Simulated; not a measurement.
**Structures of TiNb3: which is lowest?**

Plane-wave DFT with scalar-relativistic PAW potentials, cutoff 420 eV, Γ-centred meshes chosen by cell and gap, Gaussian smearing with energies taken to zero width. Every cell was relaxed (cell and atoms) in a run of its own, within the symmetry of its start. Functional: PBE.

Relaxed structures (starts from databases or built by putting these elements on another compound's sites):
A. Pm-3m, 4 atoms in the computed cell, a = 4.186 Å; sites (symmetry × multiplicity) Ti m-3m × 1, Nb 4/mm.m × 3; start: built
B. Pm-3n, 8 atoms in the computed cell, a = 5.255 Å; sites (symmetry × multiplicity) Ti m-3. × 2, Nb -4m.2 × 6; start: built

Q: Rank them by energy. Could pressure change the order?

A:
| structure | group | E − E(lowest) (meV/atom) | V (Å³/atom) | gap on mesh (eV) |
| --- | --- | --- | --- | --- |
| B | Pm-3n | 0.0 | 18.14 | 0.00 |
| A | Pm-3m | 190 | 18.33 | 0.00 |

B is lowest, 190 meV/atom under A. The lowest is also the densest of these, so pressure wouldn't bring one of the others in at first order. Other structures may lie lower than all of these, and vibrations aren't counted.

Run times: of two timed runs behind this (PBE cell relaxation; inputs of 4 to 8 atoms), the shorter took 21 s of wall time and the longer 45 s, on one thread of Intel Xeon 6975P-C (Granite Rapids). The hosts were shared with other jobs. The program was a development build.
